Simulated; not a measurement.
Trial structure of FeCo3, not yet relaxed:

Space group Cmmm (No. 65). a = 4.944 Å, b = 6.991 Å, c = 2.472 Å, α = 90.00°, β = 90.00°, γ = 90.00°
```json
{"atom": "Fe", "site": "2a", "symmetry": "mmm", "x": "0.0000", "y": "0.0000", "z": "0.0000"}
{"atom": "Co", "site": "4f", "symmetry": "..2/m", "x": "0.2500", "y": "0.2500", "z": "0.5000"}
{"atom": "Co", "site": "2b", "symmetry": "mmm", "x": "0.5000", "y": "0.0000", "z": "0.0000"}
```

Computed with DFT PBE, scalar-relativistic, plane waves, PAW. Settings: cutoff 420 eV, Γ-centred mesh 4×4×8 on the computed 4-atom cell, Gaussian smearing of 0.10 eV; collinear spin from starting moments 4.0 3.0 3.0 3.0 μB.

Energies over the elements count from the elements' standard structures at the same level, with no fitted energy shifts.

Task: What does a single point on this coarse mesh give?

Result: The pressure is 9.9 GPa (the mean over three directions, positive in compression), the largest force is 0.00 eV/Å (symmetry fixes the atoms), and the energy is +0.04 eV/atom against the elements. The shortest distance is 2.47 Å.

Task: How much does it gain on relaxing, and where does it end?

Result: Relaxing gains under 0.1 eV/atom (the start's value is from the coarse mesh, so the gain is rough) in 10 ionic steps and ends at +0.02 eV/atom on the finer mesh. The symmetry stays Cmmm (No. 65). The volume per atom grows by 4.2 %, from 10.7 to 11.1 Å³. The shortest distance goes from 2.47 Å (Fe–Co, Co–Co and Fe–Fe) to 2.51 Å (Fe–Co and Co–Co). Conventional cell: a = 5.011 Å, b = 7.077 Å, c = 2.511 Å. Fe has 10 Co at 2.51 Å and 2 Fe at 2.51 Å; Co on a site of symmetry 2/m is surrounded by 4 Fe at 2.51 Å and 8 Co at 2.51 Å; around Co on a site of symmetry mmm lie 10 Co at 2.51 Å and 2 Fe at 2.51 Å.

The last run used collinear spin, a 12×12×18 mesh (in the run's order of axes) for its 4-atom cell and Gaussian smearing of 0.10 eV. The k mesh leaves some 4 meV/atom of noise in the energy of each metallic cell. The magnetic state reached may not be the lowest. The relaxation can't lower the symmetry of the start. A structure relaxed within its symmetry needn't be a true minimum.

Wall times with 4 atoms in the input, where recorded: PBE single point, 6.8 s; PBE cell relaxation (2 runs), 29 s to 6 min each. They ran on 4 threads of AMD EPYC (Zen 3). Launch command: `dft run input.yaml --threads 4 --pin off --max-ram 8192MiB --backend cpu --events-out ev --progress --plain --runs-dir out`. Each time covers all that its run computed. The hosts were shared with other jobs. The program was a development build.
